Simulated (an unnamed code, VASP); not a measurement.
# AlN in two plane-wave programs, part 2 of 2

One calculation is typed for both programs; each brings its own data sets. How far apart do they land? The cell is taken from a series of runs on this material, whose earlier steps may have relaxed, scaled, displaced or heated it; both programs get it as it stands.

VASP 6.6.1 and the unnamed code.

So far. Step 2 (VASP: single point, HSE06): The run ends at a pressure of -6.69 GPa.

## Step 3: unnamed code: single point, HSE06

Level of this step: the unnamed code beside VASP: Kohn-Sham DFT, plane waves, HSE06 (unnamed code).

The unnamed code runs on its PAW soft_1 files.

The same cell, functional, mesh and smearing now go to the unnamed code.

The input, input.yaml:

```yaml
crystal:
  lattice:
    - [3.18805394, 0.0, 0.0]
    - [0.0, 3.18805394, 0.0]
    - [0.0, 0.0, 4.2202383822]
  atoms:
    - { symbol: Al, position: [0.0, 0.0, 0.0] }
    - { symbol: Al, position: [0.5, 0.5, 0.5] }
    - { symbol: "N", position: [0.5, 0.0, 0.75] }
    - { symbol: "N", position: [0.0, 0.5, 0.25] }
kpoints:
  mp_grid: { grid: [6, 6, 4] }
scf:
  occupations: { method: fermi_dirac, width: 0.02 }
hamiltonian:
  xc: hse06
  pseudopotentials: { kind: paw, paw: { folder: soft_1 } }
basis:
  ecutwfc: 600
output:
  forces: true
  stress: true
  write_density: true
  write_potential: true
  elf: true
  volumetric_format: npy
```

Launch:

```bash
> dft run input.yaml --threads 8 --pin off --max-ram 18432MiB --backend cpu --events-out ev --progress --plain --runs-dir out
```

Numbers of over 12 decimals in the logs are rounded to 6 here.

What it wrote:

```text
Warning: output.stress: scf.convergence.dr2_threshold = 1e-7 eV (the SCF's general default) is looser than the 4e-10 eV advised for a printed stress (1e-10 eV for each atom of the cell: 4). What an SCF threshold leaves in a stress goes as its square root, and in the free energy as the threshold itself, and one threshold admits the most on a small cell: [figures from the program's tests cut] Set scf.convergence.dr2_threshold to 4e-10 eV or tighter. The threshold is an SCF's pass mark: one that does not reach it within its budget of iterations ends unconverged, or closes short of it on a stop that the run arms, and scf.convergence.dr2_threshold's page says what that costs each kind of run
Warning: output.stress: scf.exx.energy_threshold = 1e-6 eV is looser than the 4e-8 eV advised for a stress under a hybrid functional (1e-8 eV for each atom of the cell: 4). Every SCF of the exchange loop can meet its threshold on dr2 while the loop round them stops early: no threshold on dr2 bounds what that leaves in the stress. Set scf.exx.energy_threshold to 4e-8 eV or tighter. The threshold is the loop's pass mark: a loop that does not reach it within its budget of cycles ends unconverged, and scf.exx.energy_threshold's page has the law
Engine: dft, aarch64-unknown-linux-gnu
Pseudopotentials: kind: paw
Pseudopotential: Al, paw, valence charge 3, recommended cutoff 420 eV (normal), soft_1/Al.paw
Pseudopotential: N, paw, valence charge 5, recommended cutoff 420 eV (normal), soft_1/N.paw
Functional definition: HSE06
  parameter a = 0.25
  parameter omega = 0.11/bohr
  exchange = pbe_x - a*pbe_x_sr(omega) + a*exact_x_sr(omega)
  correlation = pbe_c
Crystal: 4 atoms, lattice volume = 42.893 Å³
Basis set: ecut = 600 eV, 1425 PW (Γ), exchange–correlation on 54×54×72 points (8 copies of the dense FFT grid, shifted against one another)
Bands: 12, of which v1, the nominal top of the filled ones, is band 8 counted from 1 (7 counted from 0)
Symmetry: 16 space group operations
Space group: I-4m2 (ITA 119), of the structure as read, at distance tolerance 3.5e-5 Å
k-points: 30 of 144 (time reversal used)
Non-local potential: Al, projectors of the file, l = 0: 2, l = 1: 2, l = 2: 1
Non-local potential: N, projectors of the file, l = 0: 2, l = 1: 2, l = 2: 1
PAW form: soft (Blöchl's): semilocal exchange-correlation on the pseudo side does not see the compensation charge
PAW frozen core: Al, regenerated for the run's functional, and the local potential with it (the file was generated under x = pbe(κ = 0.804, μ = 0.219515), c = pbe(β = 0.066725))
PAW frozen core: N, regenerated for the run's functional, and the local potential with it (the file was generated under x = pbe(κ = 0.804, μ = 0.219515), c = pbe(β = 0.066725))
PAW one-centre angular grid: Al, 110 points (default); XC on 64 Gauss nodes
PAW one-centre angular grid: N, 110 points (default); XC on 64 Gauss nodes
Initial density: superposition of atomic densities (chi_scale 0.1, normalization cell, long waves kept (reshape's long-wave potential 0.00 eV rms))
Initial wavefunctions: pseudopotential atomic-orbital guess
Functional: x = pbe(κ = 0.804, μ = 0.219515), c = pbe(β = 0.066725), warm-up for x = pbe(κ = 0.804, μ = 0.219515) + 0.25 (exact − pbe) at short range (hse, ω = 0.207870 Å⁻¹), c = pbe(β = 0.066725); HSE06 as pw.x's `hse` composes it (authors' and Libxc's form: `xc: wpbeh`)
SCF iter   1: F=—  HF=-1851.150519 eV  |F-HF|=—  |Δ(HF+E_count)|=         —  Δρ=1.34e-1  dr2=9.62e0  ethr=1.00e-1  ⟨swp⟩=4.6  Hψ=1312  notcnv=0
preconditioner: auto → none  [insulator: Δε(μ)=5.007 eV  Ē_g=14.081 eV  σ=0.020 eV  W_gap=1.00  n_scr=6 (ndim 8)  ℏωp=22.7 eV  f_vac=0.000  D(μ)=0.00/eV (n_scr^D=0)]
iter 2 solved again at ethr=2.46e-3 eV; its pass at ethr=6.02e-2 eV (dr2=3.93e-1 eV) is discarded
SCF iter   2: F=—  HF=-1848.456385 eV  |F-HF|=—  |Δ(HF+E_count)|=    2.69e0  Δρ=3.52e-2  dr2=3.74e-1  ethr=2.46e-3  ⟨swp⟩=3.7  Hψ=1758  notcnv=0  defer=16
SCF iter   3: F=—  HF=-1848.387071 eV  |F-HF|=—  |Δ(HF+E_count)|=   6.93e-2  Δρ=1.37e-2  dr2=4.52e-2  ethr=2.34e-3  ⟨swp⟩=2.3  Hψ=733  notcnv=0  defer=6
SCF iter   4: F=-1848.383096 eV  HF=-1848.383189 eV  |F-HF|=9.32e-5  |Δ(HF+E_count)|=   3.88e-3  Δρ=8.88e-4  dr2=2.10e-4  ethr=2.83e-4  ⟨swp⟩=3.5  Hψ=807  notcnv=0  defer=11
SCF 1 stopped early in 4 iterations: F = -1848.383096 eV  dr2 = 2.10e-4
  greatest PAW one-centre occupation: 0.788 electrons in one spin orbital (limit 2), on the N atom at site 3 (counted from 0), in its partial waves of l = 0
Initial density: handed on by an earlier stage of this run
Initial wavefunctions: those handed on with the density
Functional: x = pbe(κ = 0.804, μ = 0.219515) + 0.25 (exact − pbe) at short range (hse, ω = 0.207870 Å⁻¹), c = pbe(β = 0.066725); HSE06 as pw.x's `hse` composes it (authors' and Libxc's form: `xc: wpbeh`)
Exchange kernel: α = 0.2500, screened, ω = 0.2079 Å⁻¹, Wigner–Seitz truncation, v(0) = 1042.5722 eV·Å³, q-mesh 6×6×4, nearest image of the exchange supercell L = 16.88 Å, pair-density grid 18×18×24, without the augmentation charges, whose exchange is taken in its separable form by FFT convolution over the k-point mesh (sized by the pseudopotential files, 25×25×36 at the most), smooth part of the exact exchange by density-matrix convolution
Frozen-core exchange: fock
SCF iter   1: F=—  HF=-1849.263201 eV  |F-HF|=—  |Δ(HF+E_count)|=         —  Δρ=7.00e-3  dr2=1.01e-2  ethr=1.31e-5  ⟨swp⟩=7.6  Hψ=1709  notcnv=0
preconditioner: auto → none  [insulator: Δε(μ)=4.154 eV  Ē_g=14.906 eV  σ=0.020 eV  W_gap=1.00  n_scr=6 (ndim 8)  ℏωp=22.7 eV  f_vac=0.000  D(μ)=0.00/eV (n_scr^D=0)]
SCF iter   2: F=—  HF=-1849.259372 eV  |F-HF|=—  |Δ(HF+E_count)|=   3.83e-3  Δρ=8.38e-4  dr2=6.82e-4  ethr=1.31e-5  ⟨swp⟩=3.1  Hψ=1001  notcnv=0
SCF iter   3: F=—  HF=-1849.264353 eV  |F-HF|=—  |Δ(HF+E_count)|=   4.98e-3  Δρ=6.18e-4  dr2=1.61e-4  ethr=8.68e-7  ⟨swp⟩=4.4  Hψ=1271  notcnv=0  defer=2
SCF iter   4: F=—  HF=-1849.264311 eV  |F-HF|=—  |Δ(HF+E_count)|=   4.22e-5  Δρ=8.59e-5  dr2=1.10e-5  ethr=8.68e-7  ⟨swp⟩=2.0  Hψ=606  notcnv=0  defer=1
SCF iter   5: F=-1849.264368 eV  HF=-1849.264369 eV  |F-HF|=6.85e-7  |Δ(HF+E_count)|=   5.79e-5  Δρ=5.80e-5  dr2=1.78e-6  ethr=1.89e-8  ⟨swp⟩=4.1  Hψ=1087  notcnv=0  defer=3
SCF 2 stopped early in 5 iterations: F = -1849.264368 eV  dr2 = 1.78e-6
hybrid outer 1: dexx = +6.172e-3 eV, tail = 7.27e-6 eV
Exchange kernel: α = 0.2500, screened, ω = 0.2079 Å⁻¹, Wigner–Seitz truncation, v(0) = 1042.5722 eV·Å³, q-mesh 6×6×4, nearest image of the exchange supercell L = 16.88 Å, pair-density grid 18×18×24, without the augmentation charges, whose exchange is taken in its separable form by FFT convolution over the k-point mesh (sized by the pseudopotential files, 25×25×36 at the most), smooth part of the exact exchange by density-matrix convolution
Frozen-core exchange: fock
SCF iter   1: F=—  HF=-1849.264343 eV  |F-HF|=—  |Δ(HF+E_count)|=         —  Δρ=3.11e-5  dr2=3.31e-7  ethr=2.27e-7  ⟨swp⟩=6.0  Hψ=1015  notcnv=0
preconditioner: auto → none  [insulator: Δε(μ)=4.196 eV  Ē_g=14.917 eV  σ=0.020 eV  W_gap=1.00  n_scr=6 (ndim 8)  ℏωp=22.7 eV  f_vac=0.000  D(μ)=0.00/eV (n_scr^D=0)]
SCF iter   2: F=—  HF=-1849.264343 eV  |F-HF|=—  |Δ(HF+E_count)|=   3.93e-8  Δρ=8.09e-6  dr2=4.11e-8  ethr=1.79e-9  ⟨swp⟩=3.1  Hψ=776  notcnv=0
SCF iter   3: F=-1849.264343 eV  HF=-1849.264343 eV  |F-HF|=8.82e-9  |Δ(HF+E_count)|=   7.44e-8  Δρ=5.13e-6  dr2=9.88e-9  ethr=9.17e-11  ⟨swp⟩=4.0  Hψ=1039  notcnv=0  defer=12
SCF 3 converged in 3 iterations: F = -1849.264343 eV  dr2 = 9.88e-9
  Residual-converged pass: ⟨swp⟩=2.4  Hψ=624  notcnv=0  max |occ|·‖R‖ = 2.3e-6 eV (tolerance 2.4e-6 eV)  dr2=9.99e-9  dr2_onsite=1.31e-9  max |Δocc| = 0.0e0
hybrid outer 2: dexx = +9.337e-8 eV, tail = 2.30e-8 eV, Δε = 1.55e-3 eV (about 1.14e-4 eV left of the loop's levels)
hybrid SCF converged: 2 outer / 8 inner (+4 warm-up), last move |dexx| = 9.34e-8 eV, tail = 2.30e-8 eV
Stability not checked: this state was not tested for a lower state beside it, because the functional holds exact exchange (a hybrid, or Hartree-Fock), whose exchange loop this test does not read (fock_operator; see scf.lower_state_search)
Free energy (F): -1849.264343 eV
Frozen-core exchange: fock
Harris-Foulkes:  -1849.264343 eV  (|F-HF|=8.82e-9)
Internal energy: -1849.264343 eV  (E = F + TS)
E sigma→0 (E₀):  -1849.264343 eV
Fermi energy:    8.027686 eV
--- Per-component energies (eV) ---
  E_band       = 4.611848
  E_kinetic    = 311.714559
  E_local      = -422.437280  (includes V_loc(G=0)·N_el)
  E_nonlocal   = 86.727815
  E_hartree    = 156.177208
  E_xc         = -160.232633
  E_vxc        = -171.567057  (∫ρ·V_xc dr)
  E_exx        = -35.587005  (= α·E_x^exact, valence–valence)
  E_paw        = -1197.634648  (= ΣΔE_a)
  E_vpaw       = -41.008891  (= ΣTr[D̂ρ^β])
  E_aug_tail   = 0.000046  (compensation charges beyond the density's cutoff)
  E_ewald      = -587.858415
  E_core_change = -0.133989  (= ΣΔE_core)
  E_smearing   = -0.000000  (= −TS)
  E_closure    = -0.000001  (closes the sum)
  Σ components = -1849.264343   (vs F -1849.264343, Δ=-2.27e-13)
--- Forces (eV/Å), atoms counted from 1 ---
  atom   1  Al    -0.00000000     0.00000000     0.00000000
  atom   2  Al    -0.00000000     0.00000000     0.00000000
  atom   3  N      0.00000000    -0.00000000    -0.00000000
  atom   4  N      0.00000000    -0.00000000    -0.00000000
  max |Σ_I F_I| component: 3.63e-16 eV/Å
--- Stress (GPa, compression-positive) ---
       -9.221175       0.000000       0.000000
        0.000000      -9.221175       0.000000
        0.000000       0.000000      -1.333248
  P = ⅓ Tr σ = -6.5919 GPa (-65.919 kbar)
--- Band table (eV; the first three rows and the last of 30) ---
  k-point 0: bands = ["-10.5046", "-7.5950", "0.9922", "3.4899", "3.4899", "5.6824", "5.6824", "5.9297", "10.1257", "11.0215"]
  k-point 1: bands = ["-10.1658", "-8.1428", "1.4923", "3.7595", "3.7595", "4.6814", "5.2968", "5.2968", "11.2345", "12.3967"]
  k-point 2: bands = ["-9.2519", "-9.2519", "2.8254", "2.8254", "4.4720", "4.4720", "4.4720", "4.4720", "13.2147", "13.2147"]
  k-point 29: bands = ["-7.7924", "-7.7924", "1.6513", "1.6513", "2.0988", "2.0988", "2.9213", "2.9213", "13.6074", "13.6074"]
  guard bands above this table: 2 of the run's 12 bands. The solve was not asked for them (output.publish_guard_bands: true or output.eigenvalues: true publishes all)
```

Together with a second run for the bands (not shown), it took 4.3 min on 8 threads of Arm Neoverse N1, shared host.

The column dr2 measures how far the density is from self-consistency, as an energy; F and HF (Harris–Foulkes) agree once it is small.

The run ends at a pressure of -6.59 GPa.

## Step 4: Comparison

Known differences besides the potentials themselves: exact exchange at q = 0 is treated differently, which shows on coarse meshes; VASP keeps PBE cores, the unnamed code makes them for the functional; the cutoff is 600 eV in the unnamed code and 520 eV in VASP; VASP takes a coarser grid for exact exchange (PRECFOCK = Fast). Total energies have different zeros and are not compared.

Both answers:

| quantity | unnamed code | VASP | difference |
| --- | --- | --- | --- |
| pressure (GPa) | -6.59 | -6.69 | +0.10 |
| gap on the k mesh (eV) | 4.196 | 4.192 | +0.004 |

A gap on the mesh is an upper bound, since the band edges may lie between its points.

## Step 5: Results

| Item | Value |
| --- | --- |
| difference in gap on the k mesh (single point, HSE06) | 0.0044 eV |

**Reading.** The difference in gap on the k mesh is 0.0044 eV (single point, HSE06), within the 0.08 eV picked in this series as the mark of a large difference. How closely two codes agree says nothing of how well the functional describes the real material.

[Lines on the potential files, build, host, timing and source positions are cut from VASP's logs without a mark.]

[Logs are printed without paths, hosts, clocks, repeated set-up lines and the standing remarks that a program may print on its own settings, such as how far it seeks lower states.]

[Hosts, paths, dates, database ids (printed as entryN), source tags and the programs' standing remarks are cut or masked in the printed files.]

[VASP runs that did not converge can be left out without a line of their own.]
